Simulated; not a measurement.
# Gd and Y sharing the Gd sites of Gd2SO2

Level of theory: PBE, collinear spin where a start has a moment, scalar-relativistic; plane waves to 420 eV (PAW set soft_2), k-mesh 2×3×3.

End member Gd2SO2, relaxed:

```cif
data_structure
_symmetry_space_group_name_H-M 'P 1'
_symmetry_Int_Tables_number 1
_cell_length_a 6.6910
_cell_length_b 7.7364
_cell_length_c 7.7364
_cell_angle_alpha 120.000
_cell_angle_beta 90.000
_cell_angle_gamma 90.000
_cell_volume 346.82
loop_
_atom_site_label
_atom_site_type_symbol
_atom_site_fract_x
_atom_site_fract_y
_atom_site_fract_z
_atom_site_occupancy
Gd1 Gd 0.71872 0.16667 0.33333 1
Gd2 Gd 0.71872 0.66667 0.33333 1
Gd3 Gd 0.71872 0.16667 0.83333 1
Gd4 Gd 0.71872 0.66667 0.83333 1
Gd5 Gd 0.28128 0.33333 0.16667 1
Gd6 Gd 0.28128 0.83333 0.16667 1
Gd7 Gd 0.28128 0.33333 0.66667 1
Gd8 Gd 0.28128 0.83333 0.66667 1
O1 O 0.37071 0.16667 0.33333 1
O2 O 0.37071 0.66667 0.33333 1
O3 O 0.37071 0.16667 0.83333 1
O4 O 0.37071 0.66667 0.83333 1
O5 O 0.62929 0.33333 0.16667 1
O6 O 0.62929 0.83333 0.16667 1
O7 O 0.62929 0.33333 0.66667 1
O8 O 0.62929 0.83333 0.66667 1
S1 S 0.00000 0.00000 0.50000 1
S2 S 0.00000 0.50000 0.50000 1
S3 S 0.00000 0.00000 0.00000 1
S4 S 0.00000 0.50000 0.00000 1
```

The end members, relaxed in this structure: Gd: 17.34 Å³ an atom, gap 2.01 eV; Y: 16.60 Å³ an atom, gap 3.00 eV. The 8 Gd sites of a small cell are then shared in one or more ways, and cell and atoms relax.

Do the two mix?



```
sites taken  mixing energy (meV a mixed site)  volume (Å³ an atom)  volume over the mean of the ends (%)  gap (eV)  gap over the mean of the ends (eV)  moment (μB)
  4 Gd, 4 Y                               1.3                16.97                                   0.0      2.28                               -0.23         28.0
  7 Gd, 1 Y                              -4.8                17.23                                  -0.1      2.37                                0.23          7.0
  2 Gd, 6 Y                               1.1                16.78                                   0.0      2.53                               -0.22          0.0
```

Mixing costs or gains less than 10 meV a site, which is within the noise of k mesh and relaxation, so the sign isn't settled. Ideal mixing entropy is worth up to 18 meV a site at 300 K and 60 meV at 1000 K, so the crystal should mix when hot.

One relaxed mixed cell (Gd7YS4O8):

```
mixed
1.0
     0.0018   -0.0023   -6.6824
     3.8557   -6.6827   -0.0033
    -7.7166   -0.0030    0.0021
Gd Y O S
7 1 8 4
Direct
  0.7199 0.1679 0.3326
  0.7199 0.6672 0.3326
  0.7200 0.1678 0.8332
  0.7205 0.6676 0.8327
  0.2819 0.8344 0.1658
  0.2819 0.3347 0.6661
  0.2819 0.8344 0.6661
  0.2860 0.3344 0.1660
  0.3709 0.1692 0.3311
  0.3710 0.6644 0.3312
  0.3710 0.1694 0.8359
  0.3719 0.6678 0.8327
  0.6293 0.3343 0.1660
  0.6301 0.8344 0.1661
  0.6302 0.3343 0.6659
  0.6303 0.8345 0.6660
  0.0012 0.0010 0.4993
  0.0020 0.5003 0.4978
  0.0021 0.0026 0.0001
  0.0020 0.5002 0.0001
```

Caveats: Gd without a U keeps its half-filled shell, but its 4f levels lie too near the Fermi level; open f or d shells may hold a state above the lowest; a small cell repeats its arrangement periodically, so this isn't a truly random crystal; the end members kept the symmetry of the structure while the mixed cells were free to distort, which can lower these; an end member made by putting another element on the site need not exist, and other phases weren't compared; gaps are taken on the k mesh.

Gd and Y substitute for each other with almost no energetic penalty, and the volume follows the mean of the end members closely in all three mixed cells. This fits two trivalent ions of similar size: the lanthanide contraction brings the later 4f elements close to yttrium, and the half-filled 4f shell takes little part in the largely ionic bonding to O and S. Exchanging them therefore causes little strain and no charge imbalance.

The gap doesn't follow composition so simply: the cell with 4 Gd has a smaller gap than the one with 7 Gd. The moments suggest parallel Gd spins in the former, but partly or fully cancelling ones in the other two mixed cells. Spin arrangement may thus contribute to the gap shifts through 4f–5d exchange, so they can't be read as pure alloy bowing. Both end members are known as wide-gap phosphor hosts with similar gaps; the low values here reflect the semilocal functional, and their large difference is probably also an artefact of it.

Wall time of the runs, where recorded: PBE single point (2 runs, 20 atoms), 3.8 to 16 s each; PBE cell relaxation (5 runs, 5 to 20 atoms), 5.6 s to 2.7 min each. They ran on 8 threads of Intel Xeon Platinum 8259CL (Skylake/Cascade Lake). Launch command: `dft run input.yaml --threads 8 --pin off --max-ram 14336MiB --backend cpu --events-out ev --progress --plain --runs-dir out`. Each time covers all that its run computed. The machines were shared, and the program was a development build.
